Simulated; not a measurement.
Theory: DFT PBE, scalar-relativistic, plane waves, PAW, and for the lanthanide a 4f-in-core norm-conserving potential. All cells share a 690 eV cutoff and Γ-centred k meshes spaced at most about 0.3 Å⁻¹ (about 0.25 or finer for metals, 2π included). No spin polarisation.

Temperature and zero-point effects are left out.

Two forms of HoSiI4 were relaxed alike.

A.

Space group P-6m2 (No. 187). a = 4.081 Å, b = 4.081 Å, c = 16.314 Å, α = 90.00°, β = 90.00°, γ = 120.00°
| atom | site | symmetry | x | y | z |
| --- | --- | --- | --- | --- | --- |
| Ho | 1f | -6m2 | 0.6667 | 0.3333 | 0.5000 |
| Si | 1e | -6m2 | 0.6667 | 0.3333 | 0.0000 |
| I | 2h | 3m. | 0.3333 | 0.6667 | 0.6211 |
| I | 2g | 3m. | 0.0000 | 0.0000 | 0.8840 |

B.

Space group R3m:H (No. 160). a = 9.346 Å, b = 9.346 Å, c = 10.068 Å, α = 90.00°, β = 90.00°, γ = 120.00°
| atom | site | symmetry | x | y | z |
| --- | --- | --- | --- | --- | --- |
| Ho | 3a | 3m | 0.0000 | 0.0000 | 0.3314 |
| Si | 3a | 3m | 0.0000 | 0.0000 | 0.0589 |
| I | 9b | .m | 0.8469 | 0.1531 | 0.4943 |
| I | 3a | 3m | 0.0000 | 0.0000 | 0.8172 |

Question: Which would you expect to be lower, and how large is the difference?

Answer: A is lower, by 97 meV/atom. A has space group P-6m2 (No. 187), 39.2 Å³/atom and no gap on its mesh; B has space group R3m (No. 160), 42.3 Å³/atom and no gap. Counting I or Si atoms around Ho (for each partner element, those within 1.25 times its shortest distance or 1.15 times the sum of covalent radii, where it is the nearest in units of that sum or under 1.3), A has Ho 6 and B has Ho 7. In A, Ho is surrounded by 6 I at 3.07 Å; Si has 6 I at 3.02 Å; I on its first site is surrounded by 3 Ho at 3.07 Å; 1 more site not described. In B, around Ho lie 1 Si at 2.74 Å, 3 I at 2.97 Å and 3 I at 3.38 Å; Si has 1 I at 2.43 Å, 1 Ho at 2.74 Å and 3 I at 3.09 Å; I on a site of symmetry m is surrounded by 1 Ho at 2.97 Å, 1 Si at 3.09 Å and 1 Ho at 3.38 Å; 1 more site not described. Both come from invented guesses. The lowest form computed isn't among them: it has space group P2/m (No. 10), 45.1 Å³/atom and lies 43 meV/atom below the best shown.

No dispersion correction is applied, so the spacing and binding between layers, chains or molecules are poorly described (P-6m2), and this can change margins and order among such cells. Spin–orbit coupling, which can matter for I, is left out. In P-6m2, R3m an odd number of valence electrons (the lanthanide is held trivalent, its 4f shell in the core) allows no gap without spin; another valence of the lanthanide, a larger cell or a magnetic state could open one. Cells relaxed within their symmetry can be saddle points. Some structure types and database cells were kept out of the candidates from the start, so a known form may be missing.

The lanthanide is trivalent by construction, without f bands, f moments or other valences.
